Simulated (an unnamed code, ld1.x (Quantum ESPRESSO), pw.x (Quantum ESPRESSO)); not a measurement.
## Equation-of-state test of one PAW potential (lanthanum (La))

La (Z = 57), PAW, made with ld1.x (Quantum ESPRESSO) 7.5 (PBE, scalar-relativistic). Core [Kr] 4d10, reference 4f0 5s2 5p6 5d1 6s2 6p0. Waves: 5s (bound): rcut 2.00, rcutus 2.30 bohr; 6s (bound): rcut 2.00, rcutus 2.30 bohr; 5p (bound): rcut 2.85, rcutus 3.35 bohr; 6p (bound, empty): rcut 2.85, rcutus 3.35 bohr; 5d (bound): rcut 2.35, rcutus 2.50 bohr; 5d channel at 3 Ry: rcut 2.35, rcutus 2.50 bohr; 4f (bound, empty): rcut 1.60, rcutus 2.15 bohr; 4f channel at 0.55 Ry: rcut 1.60, rcutus 2.15 bohr. Local part: all-electron potential smoothed inside 2.45 bohr (lloc = -1). Core correction: none. Augmentation charge: BESSEL, radius 1.65 bohr.

Crystal test: fcc La in pw.x 7.5, no spin, 11³ k-points, Fermi–Dirac smearing 0.01 Ry, cutoffs 40/400 Ry. The lattice is a test structure that the element need not adopt, and mesh and smearing are coarse.

pw.x input:

```
&control
  calculation='scf', prefix='x', pseudo_dir='./', outdir='./tmp', tstress=.true., disk_io='low'
/
&system
  ibrav=0, nat=1, ntyp=1, ecutwfc=40, ecutrho=400, nbnd=13,
  occupations='smearing', smearing='fd', degauss=0.01
/
&electrons
  conv_thr=1e-09, mixing_beta=0.4, electron_maxstep=70
/
ATOMIC_SPECIES
La 1.0 La.UPF
CELL_PARAMETERS angstrom
  0.00000000 2.64454795 2.64454795
  2.64454795 0.00000000 2.64454795
  2.64454795 2.64454795 0.00000000
ATOMIC_POSITIONS crystal
La 0.0000 0.0000 0.0000
K_POINTS automatic
11 11 11 0 0 0
```

```bash
pw.x < La.scf.in > La.scf.out
```

Problem. How does the run end?

Solution. Failed (cdiaghg: S matrix not positive definite). The atomic test gives a lowest overlap eigenvalue of -1.89 in the d channel. The ghost test of this file was not conclusive. Its overlap operator is not positive definite. Atomic configuration tests: test run stopped at test 3 of 7 (negative rho). The log shows:

```
Message from routine setup:
     using ibrav=0 with symmetry is DISCOURAGED, use correct ibrav instead
     lattice parameter (alat)  =       7.0675  a.u.
     unit-cell volume          =     249.6209 (a.u.)^3
     number of electrons       =        11.00
     number of Kohn-Sham states=           13
     kinetic-energy cutoff     =      40.0000  Ry
     charge density cutoff     =     400.0000  Ry
     scf convergence threshold =      1.0E-09
     Exchange-correlation= SLA  PW   PBX  PBC
     number of k points=    56  Fermi-Dirac smearing, width (Ry)=  0.0100
     iteration #  1     ecut=    40.00 Ry     beta= 0.40
     Error in routine cdiaghg (30):
     S matrix not positive definite
```
